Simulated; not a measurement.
**Relaxing Li3F**

Level of theory: DFT PBE, scalar-relativistic, plane waves, PAW. Cutoff 420 eV, Γ-centred k mesh, Gaussian smearing, no spin polarisation in the final step.

A relaxed cell is given with its space group left out.

```
CELL_PARAMETERS angstrom
1.33389 -5.17898 0.00000
1.33389 5.17898 0.00000
0.00000 0.00000 8.78898
ATOMIC_POSITIONS crystal
Li 0.32870 0.67130 0.25000
Li 0.67130 0.32870 0.75000
Li 0.89699 0.10301 0.60164
Li 0.10301 0.89699 0.10164
Li 0.10301 0.89699 0.39836
Li 0.89699 0.10301 0.89836
F 0.67848 0.32152 0.25000
F 0.32152 0.67848 0.75000
```

Energies over the elements count from the elements' standard structures at the same level (F₂ as a molecule), with no empirical corrections.

Q: What space group does it have?

A: Cmcm (No. 63). Conventional cell: a = 2.668 Å, b = 10.358 Å, c = 8.789 Å. Li on Wyckoff site c (2 atoms of the primitive cell) is coordinated by 2 F at 2.05 Å; around Li on Wyckoff site f (4 atoms of the primitive cell) lie 2 F at 2.02 Å; around F lie 6 Li at 2.02–2.05 Å and 2 F at 2.67 Å.

Q: What is its formation energy per atom?

A: -1.32 eV/atom.

Q: Is it a metal?

A: Yes, bands cross the Fermi level on the 14×14×4 mesh.

The final run used a 14×14×4 mesh on its 8-atom cell and 0.10 eV smearing. The k mesh leaves about 4 meV/atom of noise in metals. The cell came from a trial start, so Li3F may not exist in this structure.

Cost: 3 runs of about 9.8 core-minutes in all, on Arm Neoverse V2 (shared hosts).